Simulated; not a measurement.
Computed with DFT PBE, scalar-relativistic, plane waves, PAW. All cells share a 420 eV cutoff and Γ-centred k meshes spaced at most about 0.3 Å⁻¹ (about 0.25 or finer for metals, 2π included). Spin is collinear in cells that carry moments; the others ran without spin or lost their moments.

These are static total energies at zero pressure.

Question: Order these relaxed structures of InMoSe3 by energy, lowest first, with the energy over the lowest of them.
A.
(no moments)
```cif
data_structure
_symmetry_space_group_name_H-M 'P-6m2'
_symmetry_Int_Tables_number 187
_cell_length_a 3.5589
_cell_length_b 3.5589
_cell_length_c 24.9426
_cell_angle_alpha 90.000
_cell_angle_beta 90.000
_cell_angle_gamma 120.000
_cell_volume 273.59
loop_
_atom_site_label
_atom_site_type_symbol
_atom_site_symmetry_multiplicity
_atom_site_Wyckoff_symbol
_atom_site_fract_x
_atom_site_fract_y
_atom_site_fract_z
_atom_site_occupancy
In1 In 2 g 0.00000 0.00000 0.94402 1
Mo1 Mo 2 h 0.33333 0.66667 0.65755 1
Se1 Se 2 h 0.33333 0.66667 0.88152 1
Se2 Se 2 g 0.00000 0.00000 0.72151 1
Se3 Se 2 g 0.00000 0.00000 0.59357 1
```

B.
(parallel moments up to 0.6 μB)
```cif
data_structure
_symmetry_space_group_name_H-M 'P4mm'
_symmetry_Int_Tables_number 99
_cell_length_a 4.7858
_cell_length_b 4.7858
_cell_length_c 6.2220
_cell_angle_alpha 90.000
_cell_angle_beta 90.000
_cell_angle_gamma 90.000
_cell_volume 142.51
loop_
_atom_site_label
_atom_site_type_symbol
_atom_site_symmetry_multiplicity
_atom_site_Wyckoff_symbol
_atom_site_fract_x
_atom_site_fract_y
_atom_site_fract_z
_atom_site_occupancy
In1 In 1 a 0.00000 0.00000 0.19493 1
Mo1 Mo 1 b 0.50000 0.50000 0.61904 1
Se1 Se 1 b 0.50000 0.50000 0.98554 1
Se2 Se 2 c 0.00000 0.50000 0.48420 1
```

Answer: A (0 meV/atom), B (287 meV/atom). Forms: A P-6m2; B P4mm. Counting Se atoms around In and Mo (those within 1.25 times the shortest such distance or 1.15 times the sum of covalent radii, 1.27 where that leaves under three; a plus sign parts nearer from farther groups): A has In 3, Mo 6; B has In 4+4, Mo 1+4. Both come from invented guesses.

Weakly bound directions are ill-defined at this level, which has no dispersion term (P-6m2, P4mm), and this can change margins and order among such cells. Another magnetic order may lie lower. Cells relaxed within their symmetry can be saddle points. Some candidate types were left out of the draw beforehand, so a known form may be missing.
